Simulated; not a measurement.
# AgF: the cost of one run

Method: DFT PBEsol, scalar-relativistic, plane waves, PAW.

1 further run of the same task is left out (set aside as unsound or not needed).

## Step 1: Starting point

The structure is cubic, space group Fm-3m (No. 225). Conventional cell: a = 5.772 Å, b = 5.772 Å, c = 5.772 Å, α = 90.00°, β = 90.00°, γ = 90.00°. Around Ag (site symmetry m-3m) lie 6 Br at 2.89 Å. Br (site symmetry m-3m) has 6 Ag at 2.89 Å as nearest neighbours.

Coordinates:

```xyz
2
Lattice="0.0000 2.8861 2.8861 2.8861 0.0000 2.8861 2.8861 2.8861 0.0000" Properties=species:S:1:pos:R:3 pbc="T T T"
Ag    2.8861    2.8861    2.8861
Br    0.0000    0.0000    0.0000
```

The structure comes from the Crystallography Open Database.

## Step 2: Substitution of an element, cell strained: Br → F, first probe

The change: F takes all sites of Br, and lengths are scaled by 0.857 as a first guess of the size; strain xx, yy, zz, yz, xz, xy = -0.7, -0.7, -0.7, +0.0, +0.0, +0.0 %.

Contents of input.yaml:

```yaml
crystal:
  lattice:
    - [0.0, 2.457825873, 2.457825873]
    - [2.457825873, 0.0, 2.457825873]
    - [2.457825873, 2.457825873, 0.0]
  atoms:
    - { symbol: Ag, position: [0.5, 0.5, 0.5] }
    - { symbol: F, position: [0.0, 0.0, 0.0] }
basis:
  ecutwfc: 420
kpoints:
  mp_grid: { grid: [6, 6, 6] }
hamiltonian:
  xc: pbesol
scf:
  occupations: { method: gaussian, width: 0.1 }
output:
  forces: true
  stress: true
  eigenvalues: true
```

Started as:

```bash
dft run input.yaml --threads 1 --pin off --max-ram 1331MiB --backend cpu --events-out ev --progress --plain --runs-dir out
```

What time and memory should one allow on 1 thread of an x86-64 CPU, shared host?

About 1.6 s, with a peak of 0.29 GiB.
